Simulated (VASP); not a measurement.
# AlN: electron localisation function

AlN, P6_3mc (no. 186), 4 atoms in the cell. R2SCAN, electron localisation function; PAW potentials Al, N (PBE set).

## Input

INCAR:
```
SYSTEM = AlN
ALGO = Normal
EDIFF = 1E-6
ENCUT = 700
ISMEAR = 0
LASPH = .True.
LCHARG = .False.
LELF = .True.
LMIXTAU = .True.
LREAL = .False.
LWAVE = .False.
METAGGA = R2SCAN
NBANDS = 16
NELM = 120
NPAR = 1
PREC = Accurate
SIGMA = 0.02
```

KPOINTS:
```
Automatic mesh
0
Gamma
  14 14 8
  0 0 0
```

POSCAR:
```
AlN
1.0
    3.1130000000      0.0000000000      0.0000000000
   -1.5565000000      2.6959370820      0.0000000000
    0.0000000000      0.0000000000      4.9810000000
Al N
2 2
Direct
    0.6666666667      0.3333333333      0.5000000000
    0.3333333333      0.6666666667      0.0000000000
    0.6666666667      0.3333333333      0.8800000000
    0.3333333333      0.6666666667      0.3800000000
```

Commands:
```
cat potpaw_PBE.64/Al/POTCAR potpaw_PBE.64/N/POTCAR > POTCAR
mpirun -np 4 vasp_std > vasp.out
```

## Result

- Largest ELF outside the core and semicore shells: 0.883
- Largest ELF farther than 0.7 Å from a nucleus: 0.883

ELF midway between the nearest atoms of each pair of elements:

| Atoms | Distance (Å) | ELF |
|---|---|---|
| Al-N | 1.893 | 0.867 |

ELF along the shortest bond, outside the cores:

| Distance from the first atom (Å) | ELF |
|---|---|
| 0.57 | 0.524 |
| 0.66 | 0.696 |
| 0.76 | 0.795 |
| 0.85 | 0.844 |
| 0.95 | 0.867 |
| 1.04 | 0.879 |
| 1.14 | 0.882 |
| 1.23 | 0.874 |
| 1.33 | 0.846 |

VASP 6.6.1 took 125 s on 4 cores (Intel Xeon Platinum 8259CL @ 2.50GHz (Skylake/Cascade Lake)), a shared host.
